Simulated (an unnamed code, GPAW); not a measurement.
# Photoemission of Si(111) with F on 25 % of the top atoms and H on the rest, part 3 of 4

What would XPS and angle-resolved spectra of Si(111) with F on 25 % of the top atoms and H on the rest look like?

The unnamed code and GPAW 26.7.0; DFT, PBE, plane-wave PAW, default files, scalar-relativistic (the session's first sound run).

So far, ionisation potential, upper face (eV): step 2 (relaxing the atoms) 5.22.

## (3) Layer-resolved bands, DOS and potential (continued)

Sums over each group's atoms; a table of it gives point samples, which can step over narrow peaks. DOS of the group against E, zero at the valence-band maximum; 7 of 14 lines; values in states/eV:

```
E (eV)  other layers: Si 3p  layer 2: Si 3p  middle: Si 3p  layer 3: Si 3p  layer 1: Si 3p  other layers: Si 3s  adsorbate: F 2p
   -14                    0               0              0               0               0                    0                0
   -12               8.5e-5          3.5e-5              0          4.8e-6          6.1e-5               9.4e-4                0
   -10                0.550           0.303          0.210           0.207           0.253                 1.92           0.0700
    -8                0.421           0.318         0.0337          0.0414          0.0141                0.935            0.293
    -6                 1.69           0.532           1.24            1.10           0.797                 1.55             1.18
    -4                 9.12            1.90           1.09           0.941            2.01                0.254            0.271
    -2                 4.08            2.17           2.18            2.21            1.59                0.162           0.0792
     0                0.394           0.178          0.280           0.267           0.276               6.4e-5          0.00596
     2                 2.70            1.40           1.50            1.43            1.48                 1.17           0.0710
     4                 2.50            1.25           1.24            1.13            1.25                0.813           0.0270
```

Simulated valence spectra by photon energy, shown to 13 eV, since a deeper line would dwarf them at some energies; the 100 % can be that line's tail at the edge; this run's widths, added to any smearing of the DOS itself: Gaussian 0.6 eV, Lorentzian 0.05 eV. Intensity against binding energy, zero at the valence-band maximum; values in % of the maximum within 13 eV:

```
binding energy (eV)  21.2 eV   60 eV  1486.7 eV  8047.8 eV
                 -1   0.0983  0.0487      0.158     0.0782
                  0    0.969   0.591       2.79      0.544
                  1     11.0    3.82       16.1       4.21
                  2     16.5    7.21       36.1       14.4
                  3     29.3    9.39       34.0       14.8
                  4     38.2    9.06       30.4       18.0
                  5     48.9    43.9       30.8       20.1
                  6     41.4    35.5       53.3       46.2
                  7     27.2    20.2       55.2       48.9
                  8     15.6    10.5       45.7       43.0
                  9     15.7    8.60       96.9       96.2
                 10     8.52    3.89       70.2       70.9
                 11     2.48    1.26       35.5       37.2
                 12        -  0.0981       2.40       2.56
```

Maxima picked by a test of local sharpness, so broad peaks and shoulders can be missing; peaks within 0.45 eV of a curve's cut are left out. Valence peaks, by row:

```
photon energy (eV)  binding energy (eV)  height (% of the maximum within 13 eV)  main shell  its share (%)
              21.2                9.005                                   15.84        H 1s          41.55
              21.2                8.255                                   17.99        H 1s          42.05
              21.2                6.705                                   33.12        F 2p          46.65
              21.2                5.405                                     100        F 2p          83.33
              21.2                3.705                                   49.61        H 1s          82.06
              21.2                2.855                                   29.76        H 1s           65.8
              21.2                1.555                                   20.14        H 1s          53.42
                60                24.61                                   24.61        F 2s          95.47
                60                8.955                                   8.647        F 2p          62.76
                60                8.205                                   11.21        F 2p          78.36
                60                6.805                                    22.2        F 2p          85.57
                60                5.405                                     100        F 2p          97.54
                60                3.755                                   9.951        F 2p          42.92
                60                1.705                                   7.837        F 2p          49.61
              1487                24.61                                   208.1        F 2s          98.36
              1487                10.46                                   60.58       Si 3s           94.8
              1487                9.105                                     100       Si 3s          91.97
              1487                6.605                                   78.96       Si 3s          82.24
              1487                5.655                                   54.19       Si 3s          61.29
              1487                3.605                                   36.88       Si 3p          50.77
              8048                24.61                                   92.69        F 2s           97.6
              8048                10.46                                   62.43       Si 3s          98.84
              8048                9.155                                     100       Si 3s          98.09
              8048                6.605                                   72.82       Si 3s          96.69
              8048                3.605                                   21.96       Si 3s          85.42
```

From the valence-band maximum. The planar mean, electrostatic potential by z:

```
z (Å)  planar mean, electrostatic potential (eV)
    0                                       4.94
    1                                       4.71
    2                                       4.66
    3                                       4.66
    4                                       4.66
    5                                       4.65
    6                                       4.52
    7                                       2.09
    8                                      -4.04
    9                                      -11.0
   10                                    0.00159
   11                                      -1.95
   12                                      -11.2
   13                                      -2.07
   14                                      0.116
   15                                      -11.1
   16                                      -4.10
   17                                       1.75
   18                                       5.00
   19                                       5.21
   20                                       5.22
   21                                       5.22
   22                                       5.22
   23                                       5.21
```

The intensity has structure finer than the step of the table below, so its rows give means over 2 eV, whole bins alone (the curve runs from -26.5 to 1.42 eV). Peaks (eV: height): F K -5.4: 99.1; F K, E along x -5.4: 142; F K, E along y -5.4: 142; F K, E along z -7.0: 49.3; Si K-beta -2.1: 100.0.

Shapes are the site's partial DOS without matrix elements, which overweights lines from ligand s bands. Intensity against emission energy less the core level's binding energy, zero at the valence-band maximum; means over each step; 7 of 9 lines; values in % of the unpolarised maximum:

```
emission energy less the core level's binding energy (eV)     F K  F K, E along x  F K, E along y  F K, E along z  Si K-beta  Si K-beta, E along x  Si K-beta, E along y
                                                      -24   0.305          0.0152          0.0152           0.883      0.480                 0.119                 0.119
                                                      -22  0.0242          0.0191          0.0191          0.0345      0.129                 0.117                 0.117
                                                      -20  0.0276          0.0247          0.0247          0.0334      0.153                 0.151                 0.151
                                                      -18  0.0369          0.0332          0.0332          0.0444      0.203                 0.204                 0.204
                                                      -16  0.0538          0.0470          0.0470          0.0673      0.293                 0.297                 0.297
                                                      -14  0.0881          0.0719          0.0719           0.120      0.493                 0.504                 0.504
                                                      -12   0.243           0.126           0.126           0.478       1.97                  2.03                  2.03
                                                      -10    2.52           0.364           0.364            6.83       12.5                  13.6                  13.6
                                                       -8    11.0            1.49            1.49            30.0       15.3                  16.5                  16.5
                                                       -6    47.8            58.8            58.8            25.9       28.3                  26.3                  26.3
                                                       -4    10.7            12.5            12.5            6.98       57.9                  53.8                  53.8
                                                       -2    4.03            5.30            5.30            1.50       91.0                  92.3                  92.3
                                                        0   0.625           0.839           0.839           0.196       20.6                  25.4                  25.4
```

Sums over each group's atoms; left-over states aren't shared out by site. Site centres, by row:

```
       group  element  shell  occupied states  centre of occupied part (eV)  centre up to the window's top (eV)
   adsorbate        F     2s            1.858                        -23.58                              -22.69
   adsorbate        F     2p            5.605                        -5.815                              -5.579
   adsorbate        H     1s            3.086                        -4.765                              -2.629
     layer 1       Si     3s            4.569                        -8.234                              -5.207
     layer 1       Si     3p            10.31                        -4.071                              -1.381
     layer 2       Si     3s            4.738                        -7.855                              -4.934
     layer 2       Si     3p             11.3                        -3.585                              -1.276
     layer 3       Si     3s            4.736                        -7.876                              -4.894
     layer 3       Si     3p            11.13                        -3.692                               -1.25
      middle       Si     3s            4.731                        -7.881                              -4.866
      middle       Si     3p            11.13                        -3.691                               -1.25
other layers       Si     3s            9.303                        -8.017                              -5.019
other layers       Si     3p            22.05                        -3.656                              -1.226
other layers        H     1s            4.166                        -5.103                              -2.964
```

Shapes are the site's partial DOS without matrix elements, which overweights lines from ligand s bands. Emission peaks, by row:

```
                line  energy (eV)  height (%)
                 F K       -6.805       21.51
                 F K       -5.405         100
                 F K       -3.055       6.023
      F K, E along x       -5.405       143.1
      F K, E along x       -3.055       7.984
      F K, E along y       -5.405       143.1
      F K, E along y       -3.055       7.984
      F K, E along z       -24.61       2.576
      F K, E along z       -8.205       28.35
      F K, E along z       -6.955       49.71
      F K, E along z       -6.055       27.07
      F K, E along z       -4.705       15.65
           Si K-beta       -9.105       17.47
           Si K-beta       -6.505       33.89
           Si K-beta       -2.055         100
Si K-beta, E along x       -9.155       19.62
Si K-beta, E along x       -6.505       31.14
Si K-beta, E along x       -2.205       106.1
Si K-beta, E along y       -9.155       19.62
Si K-beta, E along y       -6.505       31.14
Si K-beta, E along y       -2.205       106.1
Si K-beta, E along z       -9.105        13.2
Si K-beta, E along z       -6.555        39.4
Si K-beta, E along z       -3.705       86.59
Si K-beta, E along z       -2.805       101.6
Si K-beta, E along z       -1.705        98.5
             Si L2,3       -10.51       64.05
             Si L2,3       -9.555       95.77
             Si L2,3       -9.055         100
             Si L2,3       -8.355       63.65
             Si L2,3       -7.405        39.6
             Si L2,3       -6.605       77.22
             Si L2,3       -4.555       14.87
             Si L2,3       -3.605       19.86
```

The spectra weight each projected shell by its atomic cross section (Dirac–Hartree–Slater) and angular factor, for linear light with the analyser at 30° from the polarisation. Broadening, on top of any smearing of the DOS itself: a Gaussian of 0.6 eV and a Lorentzian of 0.05 eV plus 0 times the binding energy (full widths), Fermi edge at 300 K. Each atom is damped by exp[−depth/(λ cos θ)], θ = 75° from the normal, λ from the universal curve. Curves are cut 10 eV under the photon energy, above any shell that the free atom's threshold puts out of reach, or at the lower edge of the window: 11.2 eV at 21.2 eV, 26.5 eV at 60 eV, 26.5 eV at 1486.7 eV and 26.5 eV at 8047.8 eV. Dipole terms alone, which is rough above 3 keV; no background, satellites or final-state effects.

How the area divides among the shells (%):

```
shell  21.2 eV  60 eV  1486.7 eV  8047.8 eV
 F 2s      0.0    9.7       23.3       13.9
 F 2p     43.2   74.6        3.8        0.3
 H 1s     41.9    4.2        0.1        0.0
Si 3s      5.3    4.3       57.0       82.2
Si 3p      9.6    7.2       15.8        3.5
```

Cross sections used, in Mb an electron:

```
shell  21.2 eV  60 eV  1486.7 eV  8047.8 eV
 F 2s        -   0.35     0.0014     1.2e-5
 F 2p      2.0    1.1     1.3e-4     2.1e-7
 H 1s      1.9  0.092     3.0e-6     9.6e-9
Si 3s     0.13   0.15     5.3e-4     7.1e-6
Si 3p     0.15   0.13     8.8e-5     2.4e-7
```

Regions along c: top from 13.9 to 21.2 Å, middle from 10.3 to 13.9 Å, bottom from 3.0 to 10.3 Å.

States with weight above 0.08 nearest the zero at Γ of the zone, within the window kept, -7.4 to 4.9 eV (levels that the program groups as degenerate share a row):

```
E (eV)  weight, total  weight, top  weight, middle  weight, bottom
 -1.29           0.94         0.25            0.37            0.31
 -0.86           1.99         0.36            1.20            0.43
 -0.43           1.98         0.89            0.12            0.97
  0.00           1.98         0.64            0.78            0.56
  1.52           0.11         0.09            0.02            0.01
  1.83           0.86         0.23            0.42            0.21
  2.07           0.24         0.08            0.05            0.11
  2.18           0.73         0.34            0.07            0.33
  2.50           0.94         0.14            0.48            0.32
  3.10           1.97         0.46            0.94            0.57
```

The largest force component on a free atom is 0.002 eV/Å, so the atoms are at rest for these settings too.

Cost of the run (unnamed code, SCF, states at listed k-points and DOS, PBE, Si24H7F, 32 atoms, k-mesh 3×3×1, cutoff 420 eV): 2.4 min of wall time on 8 threads of Arm Neoverse V1, shared host.

(Continued in part 4 of 4.)

[Logs are printed without paths, hosts, clocks, repeated set-up lines and the standing remarks that a program may print on its own settings, such as how far it seeks lower states.]

[Hosts, paths, dates, database ids (printed as entryN), source tags and the programs' standing remarks are cut or masked in the printed files.]

[Maps of the electrostatic potential energy from the unnamed code leave out the sawtooth potential of an applied field or a dipole correction, so their vacuum need not be flat; work functions include it.]
